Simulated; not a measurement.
A crystal relaxed with r2SCAN has space group Pm-3m (No. 221) and a = 3.364 Å.

| atom | site | x | y | z |
| --- | --- | --- | --- | --- |
| Xx | 1a | 0.0000 | 0.0000 | 0.0000 |
| H | 1b | 0.5000 | 0.5000 | 0.5000 |

With r2SCAN the valence top lies at R and the conduction bottom at X, 2.81 eV higher; the smallest vertical gap, at R, is 4.15 eV. HSE06 gives an indirect gap of 3.19 eV, from R to X; the least direct gap is 4.71 eV at R. Meshes: r2SCAN 8×8×8, HSE06 6×6×6. r2SCAN's ε∞ is 2.9 in all directions.

**Question.** Which element is Xx?
A. Rb
B. Na
C. K
D. Li

**Answer.** C. Xx is K: KH built on the CsCl prototype. Around K lie 8 H at 2.91 Å; around H lie 8 K at 2.91 Å.

These are computed values for a spin-unpolarised cell that may be hypothetical; none is a measurement.

The meshes of the hybrids are coarse, so their gaps aren't converged to the digits shown.

Timing: 8 timed runs behind this (inputs of 2 atoms) took 1.4 to 51 s of wall time each (median 6.5 s), on 2 threads of Intel Xeon at 2.5 GHz (Skylake/Cascade Lake). The hosts were shared, so the times are rough. The program was a development build.
